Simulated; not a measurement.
**ZnSe (Stilleite, F-43m) under uniaxial strain along [110]**

Wanted: the shifts of the zone-centre modes of ZnSe (Stilleite, F-43m) with strain.

Calculated with an electronic-structure code; DFT LDA, scalar-relativistic, plane waves, PAW; PAW set soft_1.

## (1) Starting point

Symmetry: F-43m, No. 216, cubic system. Conventional cell: a = 5.668 Å, b = 5.668 Å, c = 5.668 Å, α = 90.00°, β = 90.00°, γ = 90.00°. Nearest to Zn lie 4 Se at 2.45 Å. Nearest to Se lie 4 Zn at 2.45 Å. Farther neighbours and most contacts between anions are not listed.

## (2) Bringing the structure to rest

The cell and atoms are relaxed, since residual forces and stress would shift the frequencies.

Contents of input.yaml:

```yaml
crystal:
  lattice:
    - [0.0, 2.8338, 2.8338]
    - [2.8338, 0.0, 2.8338]
    - [2.8338, 2.8338, 0.0]
  atoms:
    - { symbol: Zn, position: [0.0, 0.0, 0.0] }
    - { symbol: Se, position: [0.75, 0.75, 0.75] }
kpoints:
  mp_grid: { grid: [8, 8, 8] }
hamiltonian:
  xc: lda
  pseudopotentials: { kind: paw, paw: { folder: soft_1 }, xc_functional: pbe }
scf:
  occupations: { method: gaussian, width: 0.02 }
output:
  forces: true
  stress: true
  eigenvalues: true
relax:
  adjacent_minimum: "off"
  f_tol: 0.005
  max_steps: 80
  cell: { stress_tol: 0.05 }
```

Command:

```bash
$ dft run input.yaml --threads 4 --pin off --max-ram 10240MiB --backend cpu --events-out ev --progress --plain --runs-dir out
```

Numbers of over 12 decimals in the logs are rounded to 6 here.

Output:

```text
Engine: dft, aarch64-unknown-linux-gnu
Pseudopotentials: kind: paw
Pseudopotential: Zn, paw, valence charge 12, recommended cutoff 420 eV (normal), soft_1/Zn.paw
Pseudopotential: Se, paw, valence charge 16, recommended cutoff 420 eV (normal), soft_1/Se.paw
Functional definition: SPW92
  exchange = slater_x
  correlation = pw_c
Crystal: 2 atoms, lattice volume = 45.513 Å³
Basis set: ecut = 420 eV, 893 PW (Γ)
Bands: 18, of which v1, the nominal top of the filled ones, is band 14 counted from 1 (13 counted from 0)
Symmetry: 24 space group operations
Space group: F-43m (ITA 216), of the structure as read, at distance tolerance 3.6e-5 Å
k-points: 29 of 512 (time reversal used)
Non-local potential: Zn, projectors of the file, l = 0: 2, l = 1: 2, l = 2: 3, l = 3: 1
Non-local potential: Se, projectors of the file, l = 0: 2, l = 1: 2, l = 2: 3, l = 3: 1
PAW form: soft (Blöchl's): semilocal exchange-correlation on the pseudo side does not see the compensation charge
PAW frozen core: Zn, regenerated for the run's functional, and the local potential with it (the file was generated under x = pbe(κ = 0.804, μ = 0.219515), c = pbe(β = 0.066725))
PAW frozen core: Se, regenerated for the run's functional, and the local potential with it (the file was generated under x = pbe(κ = 0.804, μ = 0.219515), c = pbe(β = 0.066725))
PAW one-centre angular grid: Zn, 590 points (default); XC on 64 Gauss nodes
PAW one-centre angular grid: Se, 590 points (default); XC on 64 Gauss nodes
Initial density: superposition of atomic densities (chi_scale 0.1, normalization cell, long waves kept (reshape's long-wave potential 0.00 eV rms))
Initial wavefunctions: pseudopotential atomic-orbital guess
Functional: x = slater, c = lda
SCF iter   1: F=—  HF=-8631.193117 eV  |F-HF|=—  |Δ(HF+E_count)|=         —  Δρ=5.91e-2  dr2=1.02e0  ethr=3.10e-3  ⟨swp⟩=6.0  Hψ=2823  notcnv=0
preconditioner: auto → none  [insulator: Δε(μ)=0.970 eV  Ē_g=12.766 eV  σ=0.020 eV  W_gap=1.00  n_scr=14 (ndim 8)  ℏωp=23.4 eV  f_vac=0.060  D(μ)=0.00/eV (n_scr^D=0)  ε∞_Penn≈4.3]
SCF iter   2: F=—  HF=-8630.931880 eV  |F-HF|=—  |Δ(HF+E_count)|=   2.61e-1  Δρ=2.61e-2  dr2=1.99e-1  ethr=3.10e-3  ⟨swp⟩=3.0  Hψ=1208  notcnv=0
SCF iter   3: F=—  HF=-8630.841630 eV  |F-HF|=—  |Δ(HF+E_count)|=   9.03e-2  Δρ=1.14e-2  dr2=3.08e-2  ethr=7.10e-4  ⟨swp⟩=2.1  Hψ=1096  notcnv=0
SCF iter   4: F=—  HF=-8630.833768 eV  |F-HF|=—  |Δ(HF+E_count)|=   7.86e-3  Δρ=2.82e-3  dr2=2.01e-3  ethr=1.10e-4  ⟨swp⟩=2.1  Hψ=1107  notcnv=0
SCF iter   5: F=—  HF=-8630.833979 eV  |F-HF|=—  |Δ(HF+E_count)|=   2.11e-4  Δρ=1.07e-3  dr2=3.38e-4  ethr=7.16e-6  ⟨swp⟩=2.0  Hψ=899  notcnv=0
SCF iter   6: F=—  HF=-8630.834059 eV  |F-HF|=—  |Δ(HF+E_count)|=   7.99e-5  Δρ=5.72e-5  dr2=1.14e-6  ethr=1.21e-6  ⟨swp⟩=2.4  Hψ=928  notcnv=0
SCF iter   7: F=—  HF=-8630.834059 eV  |F-HF|=—  |Δ(HF+E_count)|=   2.06e-7  Δρ=1.94e-5  dr2=1.51e-7  ethr=3.57e-10  ⟨swp⟩=6.7  Hψ=2964  notcnv=0
SCF iter   8: F=-8630.834059 eV  HF=-8630.834059 eV  |F-HF|=6.50e-9  |Δ(HF+E_count)|=   5.63e-8  Δρ=6.50e-6  dr2=9.93e-9  ethr=3.57e-10  ⟨swp⟩=4.5  Hψ=1749  notcnv=0
SCF 1 converged in 8 iterations: F = -8630.834059 eV  dr2 = 9.93e-9
  greatest PAW one-centre occupation: 1.000 electrons in one spin orbital (limit 2), on the Se atom at site 1 (counted from 0), in its partial waves of l = 2
relax step   1: F+E_penalty+E_count = -8630.83405861 eV  Δ(F+E_penalty+E_count) = +0.000e0 eV  max|allowed force component| = 1.272e-16 eV/Å  Δτ_max = 0.0000 Å  P = -3.400 GPa  Ω = 45.513 Å³  (8 SCF iters, dr2 threshold 1.00e-7 eV, accepted)
Crystal: 2 atoms, lattice volume = 43.679 Å³
Basis set: ecut = 420 eV, 869 PW (Γ)
Initial density: handed on by an earlier stage of this run
Initial wavefunctions: those handed on with the density
iter 1 solved again at ethr=3.73e-6 eV; its pass at ethr=3.10e-3 eV (dr2=1.04e-3 eV) is discarded
SCF iter   1: F=—  HF=-8630.859866 eV  |F-HF|=—  |Δ(HF+E_count)|=         —  Δρ=1.41e-3  dr2=1.03e-3  ethr=3.73e-6  ⟨swp⟩=2.7  Hψ=3471  notcnv=0
preconditioner: auto → none  [insulator: Δε(μ)=1.195 eV  Ē_g=12.093 eV  σ=0.020 eV  W_gap=1.00  n_scr=14 (ndim 8)  ℏωp=23.8 eV  f_vac=0.088  D(μ)=0.00/eV (n_scr^D=0)  ε∞_Penn≈4.9]
SCF iter   2: F=—  HF=-8630.859547 eV  |F-HF|=—  |Δ(HF+E_count)|=   3.19e-4  Δρ=7.16e-4  dr2=1.56e-4  ethr=3.67e-6  ⟨swp⟩=2.9  Hψ=862  notcnv=0
SCF iter   3: F=—  HF=-8630.859529 eV  |F-HF|=—  |Δ(HF+E_count)|=   1.81e-5  Δρ=5.16e-4  dr2=7.28e-5  ethr=5.59e-7  ⟨swp⟩=2.0  Hψ=756  notcnv=0
SCF iter   4: F=—  HF=-8630.859497 eV  |F-HF|=—  |Δ(HF+E_count)|=   3.15e-5  Δρ=8.28e-5  dr2=1.45e-6  ethr=2.60e-7  ⟨swp⟩=2.0  Hψ=754  notcnv=0
SCF iter   5: F=-8630.859497 eV  HF=-8630.859497 eV  |F-HF|=8.75e-9  |Δ(HF+E_count)|=   4.70e-8  Δρ=1.05e-5  dr2=3.86e-8  ethr=7.14e-10  ⟨swp⟩=6.1  Hψ=2492  notcnv=0
SCF 2 converged in 5 iterations: F = -8630.859497 eV  dr2 = 3.86e-8
relax step   2: F+E_penalty+E_count = -8630.85949722 eV  Δ(F+E_penalty+E_count) = -2.544e-2 eV  max|allowed force component| = 4.452e-17 eV/Å  Δτ_max = 0.0000 Å  P = -0.866 GPa  Ω = 43.679 Å³  energy of the carried Pulay correction = +4.408e-4 eV  (5 SCF iters, dr2 threshold 2.00e-7 eV, accepted)
Crystal: 2 atoms, lattice volume = 43.085 Å³
iter 1 solved again at ethr=5.19e-7 eV; its pass at ethr=3.10e-3 eV (dr2=1.45e-4 eV) is discarded
SCF iter   1: F=—  HF=-8630.861142 eV  |F-HF|=—  |Δ(HF+E_count)|=         —  Δρ=4.84e-4  dr2=1.14e-4  ethr=5.19e-7  ⟨swp⟩=3.4  Hψ=3406  notcnv=0
preconditioner: auto → none  [insulator: Δε(μ)=1.252 eV  Ē_g=12.155 eV  σ=0.020 eV  W_gap=1.00  n_scr=14 (ndim 8)  ℏωp=24.0 eV  f_vac=0.088  D(μ)=0.00/eV (n_scr^D=0)  ε∞_Penn≈4.9]
SCF iter   2: F=—  HF=-8630.861107 eV  |F-HF|=—  |Δ(HF+E_count)|=   3.46e-5  Δρ=2.38e-4  dr2=1.81e-5  ethr=4.09e-7  ⟨swp⟩=1.5  Hψ=649  notcnv=0
SCF iter   3: F=—  HF=-8630.861105 eV  |F-HF|=—  |Δ(HF+E_count)|=   2.39e-6  Δρ=1.59e-4  dr2=6.42e-6  ethr=6.46e-8  ⟨swp⟩=2.0  Hψ=769  notcnv=0
SCF iter   4: F=-8630.861102 eV  HF=-8630.861102 eV  |F-HF|=4.75e-8  |Δ(HF+E_count)|=   2.82e-6  Δρ=2.65e-5  dr2=1.59e-7  ethr=7.14e-10  ⟨swp⟩=4.3  Hψ=2694  notcnv=0
SCF 3 converged in 4 iterations: F = -8630.861102 eV  dr2 = 1.59e-7
relax step   3: F+E_penalty+E_count = -8630.86110187 eV  Δ(F+E_penalty+E_count) = -1.605e-3 eV  max|allowed force component| = 2.978e-17 eV/Å  Δτ_max = 0.0000 Å  P = +0.091 GPa  Ω = 43.085 Å³  energy of the carried Pulay correction = +5.874e-4 eV  (4 SCF iters, dr2 threshold 2.00e-7 eV, accepted)
[...]
relax step   4: F+E_penalty+E_count = -8630.86110361 eV  Δ(F+E_penalty+E_count) = -1.738e-6 eV  max|allowed force component| = 3.730e-17 eV/Å  Δτ_max = 0.0000 Å  P = -0.002 GPa  Ω = 43.141 Å³  energy of the carried Pulay correction = +5.735e-4 eV  (4 SCF iters, dr2 threshold 2.07e-8 eV, accepted)
Initial wavefunctions: pseudopotential atomic-orbital guess (no wavefunctions were taken with the density)
iter 1 solved again at ethr=1.11e-7 eV; its pass at ethr=3.10e-3 eV (dr2=3.11e-5 eV) is discarded
SCF iter   1: F=—  HF=-8630.860506 eV  |F-HF|=—  |Δ(HF+E_count)|=         —  Δρ=9.13e-5  dr2=1.14e-6  ethr=1.11e-7  ⟨swp⟩=3.4  Hψ=4457  notcnv=0
preconditioner: auto → none  [insulator: Δε(μ)=1.247 eV  Ē_g=12.143 eV  σ=0.020 eV  W_gap=1.00  n_scr=14 (ndim 8)  ℏωp=24.0 eV  f_vac=0.093  D(μ)=0.00/eV (n_scr^D=0)  ε∞_Penn≈4.9]
SCF iter   2: F=—  HF=-8630.860506 eV  |F-HF|=—  |Δ(HF+E_count)|=   5.16e-7  Δρ=1.08e-4  dr2=2.16e-6  ethr=4.08e-9  ⟨swp⟩=2.0  Hψ=913  notcnv=0
SCF iter   3: F=—  HF=-8630.860506 eV  |F-HF|=—  |Δ(HF+E_count)|=   7.07e-7  Δρ=8.26e-5  dr2=1.73e-6  ethr=4.08e-9  ⟨swp⟩=2.0  Hψ=756  notcnv=0
SCF iter   4: F=—  HF=-8630.860505 eV  |F-HF|=—  |Δ(HF+E_count)|=   8.98e-7  Δρ=5.17e-6  dr2=5.97e-9  ethr=4.08e-9  ⟨swp⟩=2.0  Hψ=754  notcnv=0
SCF iter   5: F=—  HF=-8630.860505 eV  |F-HF|=—  |Δ(HF+E_count)|=  9.48e-10  Δρ=1.27e-6  dr2=3.00e-10  ethr=2.13e-11  ⟨swp⟩=2.1  Hψ=777  notcnv=0
SCF iter   6: F=-8630.860505 eV  HF=-8630.860505 eV  |F-HF|=1.82e-12  |Δ(HF+E_count)|=  4.00e-11  Δρ=1.35e-7  dr2=3.17e-12  ethr=1.00e-12  ⟨swp⟩=4.7  Hψ=2725  notcnv=0
SCF 5 converged in 6 iterations: F = -8630.860505 eV  dr2 = 3.17e-12
relax step   5: F+E_penalty+E_count = -8630.86050545 eV  Δ(F+E_penalty+E_count) = +5.982e-4 eV  max|allowed force component| = 4.799e-17 eV/Å  Δτ_max = 0.0000 Å  P = -0.001 GPa  Ω = 43.141 Å³  stress off target by 1.32e-3 GPa  SCF on the basis re-selected at this cell (its energy is not comparable with the rows above)  (6 SCF iters)
basis re-selected at this cell: Δ(F+E_penalty+E_count) = +5.982e-4 eV, ΔP = +0.000 GPa vs the last step (what re-selecting the basis moved, of the pressure what is left beyond the Pulay correction that the steps carried, after the strain that the cell walked since its last selection, with what the two solves' SCF thresholds leave and, on support functions, any second-order correction that the steps lacked; it is no m [...]
SCF converged after 6 iterations
Free energy (F): -8630.860505 eV
Harris-Foulkes:  -8630.860505 eV  (|F-HF|=1.82e-12)
Internal energy: -8630.860505 eV  (E = F + TS)
E sigma→0 (E₀):  -8630.860505 eV
Fermi energy:    7.581289 eV
--- Per-component energies (eV) ---
  E_band       = -384.550066
  E_kinetic    = 260.690699
  E_local      = -4768.654483  (includes V_loc(G=0)·N_el)
  E_nonlocal   = 471.746360
  E_hartree    = 2205.772135
  E_xc         = -163.143351
  E_vxc        = -143.022940  (∫ρ·V_xc dr)
  E_paw        = -3871.107932  (= ΣΔE_a)
  E_vpaw       = -616.853433  (= ΣTr[D̂ρ^β])
  E_aug_tail   = -0.000619  (compensation charges beyond the density's cutoff)
  E_ewald      = -2769.937818
  E_core_change = 3.774503  (= ΣΔE_core)
  E_smearing   = -0.000000  (= −TS)
  E_closure    = -0.000000  (closes the sum)
  Σ components = -8630.860505   (vs F -8630.860505, Δ=0.00e0)
--- Forces (eV/Å), atoms counted from 1 ---
  atom   1  Zn    -0.00000000     0.00000000     0.00000000
  atom   2  Se     0.00000000     0.00000000    -0.00000000
  max |Σ_I F_I| component: 8.90e-17 eV/Å
--- Stress (GPa, compression-positive) ---
       -0.001325       0.000000       0.000000
        0.000000      -0.001325       0.000000
        0.000000       0.000000      -0.001325
  P = ⅓ Tr σ = -0.0013 GPa (-0.013 kbar)
--- Band table (eV; the first three rows and the last of 29) ---
  k-point 0: bands = [... 10 lower, 0.5018, 6.9580, 6.9580, 6.9580, 8.2043, 12.6540, 12.6540, 12.6540]
  k-point 1: bands = [... 10 lower, 0.5000, 5.5432, 6.7882, 6.7882, 9.2300, 12.6069, 12.9272, 12.9272]
  k-point 2: bands = [... 10 lower, 0.5015, 3.7030, 6.4295, 6.4295, 9.6493, 13.3241, 13.3241, 13.5120]
  k-point 28: bands = [... 10 lower, 0.8476, 1.9407, 3.9332, 4.0000, 12.3062, 12.6439, 13.8860, 14.5191]
--- Relaxed structure (4 steps of the walk, 4 accepted, 1 SCFs on fresh bases) ---
  F+E_penalty+E_count = -8630.86050545 eV   max|allowed force component| = 4.799e-17 eV/Å   (the final SCF, on the basis selected at the relaxed cell)
  cell:  # Å, volume = 43.1406 Å³
    - [0, 2.783675, 2.783675]
    - [2.783675, 0, 2.783675]
    - [2.783675, 2.783675, 0]
  atoms:
    - { symbol: Zn, position: [0, 0, 0] }
    - { symbol: Se, position: [0.75, 0.75, 0.75] }
```

Wall time 4.5 s (4 threads of Arm Neoverse V1, shared host); peak memory 0.35 GiB; 16 s of CPU time.

The steps of the relaxation:

| step | energy less that of the first step (eV) | largest force component (eV/Å) | pressure (GPa) | volume (Å³) |
| --- | --- | --- | --- | --- |
| 1 | 0.0000 | 0.0000 | -3.40 | 45.51 |
| 2 | -0.0254 | 0.0000 | -0.87 | 43.68 |
| 3 | -0.0270 | 0.0000 | 0.09 | 43.08 |
| 4 | -0.0270 | 0.0000 | 0.00 | 43.14 |
| 5* | -0.0264 | 0.0000 | 0.00 | 43.14 |

Relaxation steps marked * repeat the geometry before them on a plane-wave basis chosen anew for their cell, so energy and pressure can jump there.

The run keeps the 24 symmetry operations that it works with, so distortions that break them were not tested.

| conventional cell, symmetrised | before | after | change |
| --- | --- | --- | --- |
| a (Å) | 5.668 | 5.567 | -1.8 % |
| b (Å) | 5.668 | 5.567 | -1.8 % |
| c (Å) | 5.668 | 5.567 | -1.8 % |
| volume (Å³/atom) | 22.76 | 21.57 | -5.2 % |

Final coordinates:

```xyz
2
Lattice="0.0000 2.7837 2.7837 2.7837 0.0000 2.7837 2.7837 2.7837 0.0000" Properties=species:S:1:pos:R:3 pbc="T T T"
Zn    0.0000    0.0000    0.0000
Se    4.1755    4.1755    4.1755
```

Numbers from this step:

- pressure: -0.001325 GPa
- gap on the k-mesh: 1.246 eV
- volume per atom: 21.57 Å³

In this step the volume went from 22.76 to 21.57 Å³/atom.

## (3) Tight relaxation

A first tight relaxation and response on 8×8×8 k points, not shown, drew a warning on the mesh, so the tight relaxation is repeated on 12×12×12 points.

input.yaml, the sections that differ from step 2:

```yaml
crystal:
  lattice:
    - [0.0, 2.7836754256, 2.7836754256]
    - [2.7836754256, 0.0, 2.7836754256]
    - [2.7836754256, 2.7836754256, 0.0]
  atoms:
    - { symbol: Zn, position: [0.0, 0.0, 0.0] }
    - { symbol: Se, position: [0.75, 0.75, 0.75] }
kpoints:
  mp_grid: { grid: [12, 12, 12] }
scf:
  occupations: { method: fixed }
relax:
  adjacent_minimum: "off"
  f_tol: 0.001
  max_steps: 60
  cell: { stress_tol: 0.01 }
# hamiltonian, output: as in step 2
```

Output:

```text
[...]
Crystal: 2 atoms, lattice volume = 43.141 Å³
Basis set: ecut = 420 eV, 869 PW (Γ)
Bands: 18, of which v1, the nominal top of the filled ones, is band 14 counted from 1 (13 counted from 0)
Symmetry: 24 space group operations
[...]
k-points: 72 of 1728 (time reversal used)
[...]
k-point 71: bands = [... 10 lower, 0.8476, 1.9404, 3.9327, 3.9994, 12.3058, 12.6434, 13.8858, 14.5188]
--- Relaxed structure (1 steps of the walk, 1 accepted, 1 SCFs on fresh bases) ---
[...]
cell:  # Å, volume = 43.1406 Å³
    - [0.0, 2.7836754256, 2.7836754256]
    - [2.7836754256, 0.0, 2.7836754256]
    - [2.7836754256, 2.7836754256, 0.0]
  atoms:
    - { symbol: Zn, position: [0.0, 0.0, 0.0] }
    - { symbol: Se, position: [0.750000, 0.750000, 0.750000] }
[key lines of the parts left out:]
SCF converged after 6 iterations
Free energy (F): -8630.861497 eV
Fermi energy:    6.957139 eV
P = ⅓ Tr σ = -0.0024 GPa (-0.024 kbar)
```

It took 4.5 s on 4 threads; peak memory 0.39 GiB; 17 s of CPU time.

Little changed from the start: no atom moved by 0.005 Å and no cell edge by 0.1 %.

This step gave:

| Quantity | Value |
| --- | --- |
| pressure | -0.002380 GPa |
| gap on the k-mesh | 1.247 eV |

The forces vanish by symmetry and the pressure is -0.002 GPa, within the tolerances set. The cell now holds 21.57 Å³/atom.

[end of part 1 of 3]

[Logs are printed without paths, hosts, clocks, repeated set-up lines and the standing remarks that a program may print on its own settings, such as how far it seeks lower states.]

[Hosts, paths, dates, database ids (printed as entryN), source tags and the programs' standing remarks are cut or masked in the printed files.]
